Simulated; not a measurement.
# BaZnSiF single point

Input file of the program:

```yaml
crystal:
  lattice:
    - [4.08476353, 0.01646526, -0.05149564]
    - [0.01646526, 4.08231589, -0.00502505]
    - [-0.11346013, -0.01107114, 9.25043657]
  atoms:
    - { symbol: Ba, position: [0.746986, 0.72009, 0.348428] }
    - { symbol: Ba, position: [0.291585, 0.252333, 0.634594] }
    - { symbol: F, position: [0.175802, 0.746146, 0.527032] }
    - { symbol: F, position: [0.752031, 0.257447, 0.507397] }
    - { symbol: Zn, position: [0.283338, 0.710171, 0.991739] }
    - { symbol: Zn, position: [0.706544, 0.244057, 0.020269] }
    - { symbol: Si, position: [0.259449, 0.264852, 0.181433] }
    - { symbol: Si, position: [0.722565, 0.724149, 0.835731] }
kpoints:
  mp_grid: { grid: [5, 5, 2], shift: [0.5, 0.0, 0.0] }
magnetization:
  spin_polarized: false
scf:
  occupations: { method: fermi_dirac }
  lower_state_search: "off"
  max_iter: 200
hamiltonian:
  pseudopotentials: { kind: paw }
  xc: pbesol
basis:
  ecutwfc: 420
  fft_grid_basis: typed
output:
  forces: true
  stress: true
  eigenvalues: true
  bader: true
  populations: true
  elf: true
  write_potential: true
  volumetric_format: npy
  dos:
    e_range: [-12, 8]
    de: 0.05
    projected: { site_lists: { Ba: [Ba], F: [F], Si: [Si], Zn: [Zn] } }
checkpoint:
  read: saved_state
```

The saved state is an earlier solution for the same cell, perhaps on another mesh. 

Parts of the output:

```
SCF iter   1: F=—  Δρ=4.91e-4  dr2=1.90e-4
SCF iter   2: F=—  Δρ=2.68e-4  dr2=6.45e-5
SCF iter   3: F=—  Δρ=1.37e-4  dr2=2.64e-5
SCF iter   4: F=—  Δρ=4.00e-5  dr2=2.07e-6
SCF iter   5: F=—  Δρ=1.84e-5  dr2=7.69e-7
SCF iter   6: F=—  Δρ=5.05e-6  dr2=1.59e-7
SCF iter   7: F=-21135.8104 eV  Δρ=3.50e-6  dr2=5.63e-8
Free energy (F): -21135.8104 eV
Harris-Foulkes:  -21135.8104 eV  (|F-HF|=5.40e-8)
Internal energy: -21135.6988 eV  (E = F + TS)
E sigma→0 (E₀):  -21135.7546 eV
Entropy (-TS):   -0.1116 eV (-13.953 meV/atom)
Fermi energy:    9.0817 eV
--- Forces (eV/Å), atoms counted from 1 ---
  atom   1  Ba    -0.4005     1.1082    -1.5569
  atom   2  Ba    -1.3304    -0.5887     3.3957
  atom   3  F      0.6731     0.3284    -1.0173
  atom   4  F      0.9957    -0.6241    -0.9204
  atom   5  Zn    -1.1238     0.4142     0.6070
  atom   6  Zn     0.8916    -0.3103    -0.4729
  atom   7  Si    -0.8686    -0.6708    -0.8446
  atom   8  Si     1.1629     0.3430     0.8096
--- Stress (GPa, compression-positive) ---
        9.6129      -0.0115      -0.5827
       -0.0115       9.8034      -1.2086
       -0.5827      -1.2086       7.3741
  P = ⅓ Tr σ = 8.9301 GPa (89.301 kbar)
--- Löwdin populations: 8 sites ---
  site symbol       q [e]
     0     Ba      8.2886
     1     Ba      8.2591
     2      F      7.7602
     3      F      7.7602
     4     Zn     10.8502
     5     Zn     10.8527
     6     Si      5.5683
     7     Si      5.4386
  spilling = 0.0185 (of n_electrons = 66.0000)
--- Bader charges: 8 sites ---
  site symbol  charge [e]  shift [e]
     0     Ba      1.3513     0.0000
     1     Ba      1.4435     0.0004
     2      F     -0.8158     0.0002
     3      F     -0.8149     0.0002
     4     Zn      0.0156     0.0033
     5     Zn      0.0240     0.0035
     6     Si     -0.6870     0.0036
     7     Si     -0.5167     0.0032
```

Origin: a known structure type with other elements, at an estimated volume, so it need not be a known compound. Caveats: many states at the Fermi level without spin polarisation, so a magnetic state may lie lower; the k mesh is coarse if the cell is a metal; atoms or cell far from equilibrium.

The run behind this (8 atoms in its input) took 1.7 min of wall time on one thread (processor not recorded). The program was a development build.
